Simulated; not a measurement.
Computed with an electronic-structure code, DFT PBE, scalar-relativistic, plane waves, PAW. All cells share a 420 eV cutoff and Γ-centred k meshes spaced at most about 0.3 Å⁻¹ (2π included). No spin polarisation.

These are static total energies at zero pressure.

Question: Order these relaxed structures of Y3AlN4 by energy, lowest first, with the energy over the lowest of them.
A. Space group Fmm2 (No. 42), orthorhombic, a = 6.959 Å, b = 9.130 Å, c = 6.984 Å. Y on a site of symmetry 2 is surrounded by 4 N at 2.31–2.39 Å, 2 N at 2.55 Å and 2 Al at 3.21 Å; Y on a site of symmetry mm2 has 4 N at 2.37–2.44 Å, 2 N at 2.61 Å and 1 Al at 3.17 Å; around Al lie 2 N at 1.92 Å, 2 N at 2.17 Å, 2 N at 3.07 Å and 5 Y at 3.17–3.21 Å; N on its first site has 1 Al at 1.92 Å, 3 Y at 2.31–2.37 Å and 1 Y at 2.61 Å; 1 more site not described.
B. Space group Pmmm (No. 47), orthorhombic, a = 3.338 Å, b = 4.824 Å, c = 6.670 Å. Around Y on a site of symmetry mm2 lie 6 N at 2.31–2.41 Å, 8 Y at 3.21–3.46 Å and 4 Al at 3.34 Å; Y on a site of symmetry mmm is surrounded by 6 N at 2.41–2.48 Å, 2 Al at 3.34 Å and 10 Y at 3.34–3.41 Å; around Al lie 4 N at 2.25 Å, 2 N at 2.41 Å, 10 Y at 3.34 Å and 2 Al at 3.34 Å; N on a site of symmetry mmm has 6 Y at 2.41 Å; 2 more sites not described.

Answer: A (0 meV/atom), B (44 meV/atom). Counting N atoms around Al and Y (those within 1.25 times the shortest such distance or 1.15 times the sum of covalent radii, 1.27 where that leaves under three; a plus sign parts nearer from farther groups): A has Y 6, Al 2+2; B has Y 6, Al 6. Origin: A, invented, then shaken at random and relaxed again; B, invented. Shaken at random and relaxed again, B falls into a cell with Y and Al ordered on rock salt sites, space group Pm (No. 6), 50 meV/atom lower and the lowest form computed, so it is a saddle point or a shallow minimum.

Cells without such a test can be saddle points. Some structure types and database cells were kept out of the candidates from the start, so a known form may be missing.
